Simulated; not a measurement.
Computed with DFT PBE, scalar-relativistic, plane waves, PAW. All cells share a 420 eV cutoff and Γ-centred k meshes spaced about 0.3 Å⁻¹ or finer (0.25 for metals, 2π included). No spin polarisation.

These are static total energies at zero pressure.

Two relaxed structures of In3GaAs4:

A. Space group I-42m (No. 121), tetragonal, a = 6.077 Å, c = 12.138 Å. In on a site of symmetry -42m has 4 As at 2.69 Å; In on a site of symmetry -4 has 4 As at 2.67 Å; Ga has 4 As at 2.51 Å; As has 1 Ga at 2.51 Å and 3 In at 2.67–2.69 Å.

B. Space group R3m (No. 160), trigonal, a = 4.299 Å, c = 42.190 Å. In on its first site is surrounded by 4 As at 2.65–2.67 Å; In on its second site is surrounded by 4 As at 2.65–2.68 Å; In on its third site has 4 As at 2.65–2.67 Å; Ga is surrounded by 4 As at 2.49–2.59 Å; As on its first site is surrounded by 4 In at 2.65–2.67 Å; 3 more sites not described.

Question: Which arrangement of the elements on these sites is preferred, and by what margin?

Answer: A is lower, by 13 meV/atom. The two share one framework of sites and differ in which element sits where. A has In and Ga ordered on zinc blende sites, space group I-42m (No. 121), 28.0 Å³/atom and no gap on its mesh; B has In and Ga ordered on zinc blende sites, space group R3m (No. 160), 28.1 Å³/atom and no gap. Counting As atoms around Ga and In (those within 1.25 times the shortest such distance or 1.15 times the sum of covalent radii, 1.27 where that leaves under three), A and B both have In 4, Ga 4. Both come from trial cells of a structure search.

The zero gap of I-42m, R3m may come from the functional, which often closes small gaps. With atoms moved at random, A came back. B had no clear such test and can be a saddle point.

Of two of the runs behind this (PBE cell relaxation; inputs of 8 atoms), the shorter took 7.7 min of wall time and the longer 8.4 min, on 1 to 4 threads of Arm Neoverse V1. Launch command of the longer: `dft run input.yaml --threads 4 --pin off --max-ram 10240MiB --backend cpu --events-out ev --progress --plain --runs-dir out`. The hosts were shared, and the program was a development build.
